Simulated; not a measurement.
**LuSe (CsCl type): a single-point run**

The task is a single-point run on LuSe (CsCl type). The structure is shown as the input types it.

Computed with an electronic-structure code (DFT PBE, scalar-relativistic, plane waves, PAW, unless a step's input says otherwise).

## 1. Starting point

The structure is cubic, space group Pm-3m (No. 221). The conventional cell has a = 3.489 Å, b = 3.489 Å, c = 3.489 Å, α = 90.00°, β = 90.00°, γ = 90.00°. Around Lu (site symmetry m-3m) lie 8 Se at 3.02 Å. Se (site symmetry m-3m) is surrounded by 8 Lu at 3.02 Å.

Structure file:

```cif
data_structure
_symmetry_space_group_name_H-M 'Pm-3m'
_symmetry_Int_Tables_number 221
_cell_length_a 3.4893
_cell_length_b 3.4893
_cell_length_c 3.4893
_cell_angle_alpha 90.000
_cell_angle_beta 90.000
_cell_angle_gamma 90.000
_cell_volume 42.48
loop_
_atom_site_label
_atom_site_type_symbol
_atom_site_symmetry_multiplicity
_atom_site_Wyckoff_symbol
_atom_site_fract_x
_atom_site_fract_y
_atom_site_fract_z
_atom_site_occupancy
Lu1 Lu 1 a 0.00000 0.00000 0.00000 1
Se1 Se 1 b 0.50000 0.50000 0.50000 1
```

## 2. The calculation

input.yaml

```yaml
crystal:
  lattice:
    - [3.4893300141, 0.0, 0.0]
    - [0.0, 3.4893300141, 0.0]
    - [0.0, 0.0, 3.4893300141]
  atoms:
    - { symbol: Lu, position: [0.0, 0.0, 0.0] }
    - { symbol: Se, position: [0.5, 0.5, 0.5] }
basis:
  ecutwfc: 420
  ecutrho_ratio: 4
kpoints:
  mp_grid: { grid: [10, 10, 10] }
hamiltonian:
  xc: pbe
scf:
  occupations: { method: gaussian, width: 0.05 }
  max_iter: 80
output:
  forces: true
  stress: true
ecutwfc: 400
```

Launch:

```console
$ dft run input.yaml --threads 2 --pin off --max-ram 2662MiB --backend cpu --events-out ev --progress --plain --runs-dir out
```

What happens when this is run?

The program refused the input before any cycle. It says: «line 22 column 1: unknown field `ecutwfc`, expected one of crystal, accuracy, basis, kpoints, hamiltonian, magnetization, ...»

The suspect setting: ecutwfc is 400. A setting was typed under another program's name, or in the wrong section.

Remedy: delete ecutwfc.
